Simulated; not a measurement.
Level of theory: DFT PBE, scalar-relativistic, plane waves, PAW. All cells share a 420 eV cutoff and Γ-centred k meshes spaced at most about 0.3 Å⁻¹ (about 0.25 or finer for metals, 2π included). No spin polarisation in the final relaxations.

These are static total energies at zero pressure. All come from trial cells, and lower structures may exist.

Problem. Which of these relaxed structures of Ga4SbAs3 is the lowest in energy?
A.

```cif
data_structure
_symmetry_space_group_name_H-M 'P3m1'
_symmetry_Int_Tables_number 156
_cell_length_a 4.1352
_cell_length_b 4.1352
_cell_length_c 13.6399
_cell_angle_alpha 90.000
_cell_angle_beta 90.000
_cell_angle_gamma 120.000
_cell_volume 201.99
loop_
_atom_site_label
_atom_site_type_symbol
_atom_site_symmetry_multiplicity
_atom_site_Wyckoff_symbol
_atom_site_fract_x
_atom_site_fract_y
_atom_site_fract_z
_atom_site_occupancy
Ga1 Ga 1 b 0.33333 0.66667 0.50348 1
Ga2 Ga 1 b 0.33333 0.66667 0.98911 1
Ga3 Ga 1 c 0.66667 0.33333 0.26174 1
Ga4 Ga 1 c 0.66667 0.33333 0.74620 1
Sb1 Sb 1 b 0.33333 0.66667 0.18624 1
As1 As 1 b 0.33333 0.66667 0.68705 1
As2 As 1 c 0.66667 0.33333 0.44418 1
As3 As 1 c 0.66667 0.33333 0.93000 1
```

B.

```cif
data_structure
_symmetry_space_group_name_H-M 'P-4m2'
_symmetry_Int_Tables_number 115
_cell_length_a 4.1484
_cell_length_b 4.1484
_cell_length_c 11.7293
_cell_angle_alpha 90.000
_cell_angle_beta 90.000
_cell_angle_gamma 90.000
_cell_volume 201.86
loop_
_atom_site_label
_atom_site_type_symbol
_atom_site_symmetry_multiplicity
_atom_site_Wyckoff_symbol
_atom_site_fract_x
_atom_site_fract_y
_atom_site_fract_z
_atom_site_occupancy
Ga1 Ga 2 g 0.50000 0.00000 0.63853 1
Ga2 Ga 2 g 0.00000 0.50000 0.87964 1
Sb1 Sb 1 c 0.50000 0.50000 0.50000 1
As1 As 2 e 0.00000 0.00000 0.75904 1
As2 As 1 b 0.50000 0.50000 0.00000 1
```

Solution. B. It has Sb and As ordered on zinc blende sites, space group P-4m2 (No. 115); the next, A, with Sb and As ordered on wurtzite sites, space group P3m1 (No. 156), lies 17 meV/atom higher. Counting As or Sb atoms around Ga (for each partner element, those within 1.25 times its shortest distance or 1.15 times the sum of covalent radii, where it is the nearest in units of that sum or under 1.3), the lowest and the next both have Ga 4.

These runs have no spin–orbit coupling, which can matter for Sb. Cells relaxed within their symmetry can be saddle points. Some structure types and database cells were kept out of the candidates from the start, so a known form may be missing.

Time and hardware: of two of the runs behind this (PBE cell relaxation; inputs of 8 atoms), the shorter took 9.5 min of wall time and the longer 10 min, on one thread of Intel Xeon at 2.5 GHz (Skylake/Cascade Lake). Launch command: `dft run input.yaml --threads 1 --pin off --max-ram 2560MiB --backend cpu --events-out ev --progress --plain --runs-dir out`. The hosts were shared, so the times are rough. The program was a development build.
